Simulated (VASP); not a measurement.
# Fe: surface energy

Fe, slab, 8 atoms in the cell. PBE; PAW potentials Fe (PBE set).

Crystal: Fe, Im-3m; Vacuum (Å): 12; k-point spacing in the plane (1/Å): 0.25; Face: (1 1 0); Atomic planes: 8; Free planes on each face: all; Starting cell: bulk cell relaxed first with the same functional.

## Input

INCAR.step1:
```
SYSTEM = Fe
ALGO = Normal
EDIFF = 1E-7
ENCUT = 400
GGA = PE
ISMEAR = 1
ISPIN = 2
KPAR = 8
LASPH = .TRUE.
LCHARG = .FALSE.
LMAXMIX = 4
LORBIT = 11
LREAL = .FALSE.
LWAVE = .FALSE.
MAGMOM = 3
NELM = 120
PREC = Accurate
SIGMA = 0.1
```

INCAR.step2, as INCAR.step1 but for:
```
- MAGMOM = 3
+ MAGMOM = 3 3 3 3 3 3 3 3
```

INCAR.step3, as INCAR.step2 but for:
```
+ DIPOL = 0.5 0.5 0.5
+ EDIFFG = -0.005
+ IBRION = 2
+ IDIPOL = 3
+ ISIF = 2
+ LDIPOL = .TRUE.
+ LVACPOTAV = .TRUE.
+ LVHAR = .TRUE.
+ NSW = 80
```

KPOINTS.step1:
```
Automatic mesh
0
Gamma
  11 11 27
  0 0 0
```

KPOINTS.step2:
```
Automatic mesh
0
Gamma
  11 11 1
  0 0 0
```

POSCAR.step1:
```
Fe
1.0
    2.4485195258      0.0000000000      0.0000000000
   -0.8161731752      2.3084863475      0.0000000000
    0.8161731752      1.1542431737      1.9992078212
Fe
1
Direct
    0.0000000000      0.0000000000      0.0000000000
```

POSCAR.step2:
```
Fe
1.0
    2.4485195258      0.0000000000      0.0000000000
   -0.8161731752      2.3084863475      0.0000000000
    0.0000000000      0.0000000000     25.9944547502
Fe
8
Direct
    0.2500000000      0.2500000000      0.2308184595
    0.7500000000      0.7500000000      0.3077274711
    0.2499999999      0.2500000000      0.3846364827
    0.7499999999      0.7500000000      0.4615454942
    0.2499999999      0.2500000000      0.5384545058
    0.7499999999      0.7500000000      0.6153635173
    0.2499999999      0.2500000000      0.6922725289
    0.7499999998      0.7500000000      0.7691815405
```

Commands (each step's output is kept before the next begins):
```
cat potpaw_PBE.64/Fe/POTCAR > POTCAR
cp INCAR.step1 INCAR
cp KPOINTS.step1 KPOINTS
cp POSCAR.step1 POSCAR
mpirun -np 8 vasp_std > vasp.out
rm WAVECAR CHG
cp INCAR.step2 INCAR
cp KPOINTS.step2 KPOINTS
cp POSCAR.step2 POSCAR
mpirun -np 8 vasp_std > vasp.out
rm WAVECAR CHG
cp INCAR.step3 INCAR
mpirun -np 8 vasp_std > vasp.out
```

## Result

- Surface energy (J/m²): 2.47
- Surface energy, atoms not relaxed (J/m²): 2.48
- Work function, upper and lower face (eV): 4.74, 4.74

Work function: 4.74 eV on both faces.

Spacings from the top against the bulk: -0.1 %, +0.7 %, -0.4 %.

VASP 6.6.1 took 450 s on 8 cores (AMD EPYC 9R45 (Zen 5)), a shared host.
